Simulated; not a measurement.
**BaC2 (CaC2 type): equation of state and elastic constants**

The task here is to estimate one member of a computed series from the others.

Computed with an electronic-structure code (DFT PBE, scalar-relativistic, plane waves, PAW, unless a step's input says otherwise).

1 further run of the same task is left out (it didn't finish).

## Starting point

Symmetry: I4/mmm, No. 139, tetragonal system. The conventional cell has a = 4.392 Å, b = 4.392 Å, c = 7.236 Å, α = 90.00°, β = 90.00°, γ = 90.00°. Ba (site symmetry 4/mmm) is surrounded by 10 C at 2.99 to 3.17 Å. C (site symmetry 4mm) has 1 C at 1.26 Å as nearest neighbours.

Structure file:

```
Ba C
1.0
    -2.19619    2.19619    3.61810
     2.19619   -2.19619    3.61810
     2.19619    2.19619   -3.61810
Ba C
1 2
Direct
  0.00000 0.00000 0.00000
  0.41273 0.41273 0.00000
  0.58727 0.58727 0.00000
```

An earlier run at PBE left this cell at 23.268 Å³/atom and 0.00 GPa (12×12×12 mesh).

Volume factors to run: 0.980, 1.020, 0.960, 1.040, 1.070, 1.100, 0.945.

The first run:

Contents of input.yaml:

```yaml
crystal:
  lattice:
    - [-2.1814452592, 2.1814452592, 3.5938137672]
    - [2.1814452592, -2.1814452592, 3.5938137672]
    - [2.1814452592, 2.1814452592, -3.5938137672]
  atoms:
    - { symbol: Ba, position: [0.0, 0.0, 0.0] }
    - { symbol: C, position: [0.4127280779, 0.4127280779, 0.0] }
    - { symbol: C, position: [0.5872719221, 0.5872719221, 0.0] }
basis:
  ecutwfc: 420
  ecutrho_ratio: 4
kpoints:
  mp_grid: { grid: [12, 12, 12] }
hamiltonian:
  xc: pbe
scf:
  occupations: { method: gaussian, width: 0.05 }
output:
  forces: true
  stress: true
  eigenvalues: true
relax:
  f_tol: 0.01
  max_steps: 40
  cell: { stress_tol: 0.1, fix: [volume] }
```

Command:

```
dft run input.yaml --threads 2 --pin off --max-ram 2662MiB --backend cpu --events-out ev --progress --plain --runs-dir out
```

Among the steps run: Scaling the volume by 0.980; Scaling the volume by 1.020; At 0.960 of the relaxed volume; Scaling the volume by 1.040; Volume × 1.070; Volume × 1.100; Scaling the volume by 0.945.

One table of the session follows, with a row left open; its other results are not shown here.

It belongs to the step «Energy and pressure against volume». 

```
volume (Å³/atom)  energy (meV/atom)  pressure (GPa)  gap (eV)
          21.988               9.83            2.59      1.45
          22.337               5.05            1.80      1.51
          22.803               1.22            0.85      1.57
          23.268               0.00            0.00      1.63
          23.733               1.11           -0.75      1.69
          24.199               4.30           -1.43      1.74
          24.897                  ?               ?         ?
          25.595              24.25           -3.05      1.88
```

**Question.** Estimate the row for volume (Å³/atom) = 24.897.

Worked estimate for «energy (meV/atom)». A straight line through the neighbours (24.199, 4.30) and (25.595, 24.25) gives 4.30 + (24.25 − 4.30) × (24.897 − 24.199) / (25.595 − 24.199) = 14.27; a parabola fitted to 3 rows on both sides gives 12.33.

As computed: energy (meV/atom): 12.51; pressure (GPa): -2.31; gap (eV): 1.81. In «energy (meV/atom)» the line misses by +1.76 and the parabola by -0.18.

Wall-clock times with 3 atoms in the input, where recorded: PBE fixed-volume relaxation (7 runs), 29 to 36 s each; PBE single point, 40 s; PBE elastic-constant run, 6.5 min. They ran on 2 threads of Arm Neoverse V1. Each time covers all that its run computed. The hosts were shared, so the times are rough. The program was a development build.
